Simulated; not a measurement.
Sr₅AlO₂: rattling a relaxed structure

The cell was found from a structure generator's guess, not taken from experiment.

Method: DFT PBE, scalar-relativistic, plane waves, PAW. Settings: cutoff 420 eV, Γ-centred mesh 8×6×4 on the computed 8-atom cell, Gaussian smearing of 0.10 eV; no spin polarisation.

The cell below (8 atoms, space group Pmm2 (No. 25)) is relaxed within its symmetry.

```
Sr Al O
1.0
     4.32495    0.00000    0.02968
     0.00000    5.21948    0.00000
    -0.08061    0.00000   11.05391
Sr Al O
5 1 2
Cartesian
  0.1120 0.0000 3.5462
  0.0763 2.6097 8.6400
  2.2653 2.6097 4.8420
  2.2506 0.0000 7.1285
  2.2972 0.0000 0.3135
  0.1276 2.6097 1.3255
  2.2490 2.6097 7.3140
  2.2660 0.0000 4.7544
```

For the test it was strained at random (σ = 1.5 % a component), the atoms were moved at random (σ = 0.10 Å), and all was relaxed again on a coarse 6×4×2 mesh (in the run’s order of axes) with 0.20 eV smearing, with no symmetry imposed.

An odd number of electrons in the primitive cell allows no gap without spin; a larger cell or a magnetic state could open one.

Problem. Is the structure stable against such a distortion?

Solution. It returns, within 1 meV/atom of the unmoved cell on that mesh and with the same symmetry when read at 0.1 Å (Pm at 0.01 Å, so small strains and shifts remain). So it is stable against the distortions that fit this cell and that this random move excites. Modes that don't fit the cell aren't tested.

Wall-clock times with 8 atoms in the input, where recorded: PBE single point, 16 s; PBE cell relaxation (2 runs), 2.7 to 9.9 min each. They ran on one thread of AMD EPYC 7R43 (Zen 3). Launch command: `dft run input.yaml --threads 1 --pin off --max-ram 2560MiB --backend cpu --events-out ev --progress --plain --runs-dir out`. Each time covers all that its run computed. The hosts were shared with other jobs. The program was a development build.
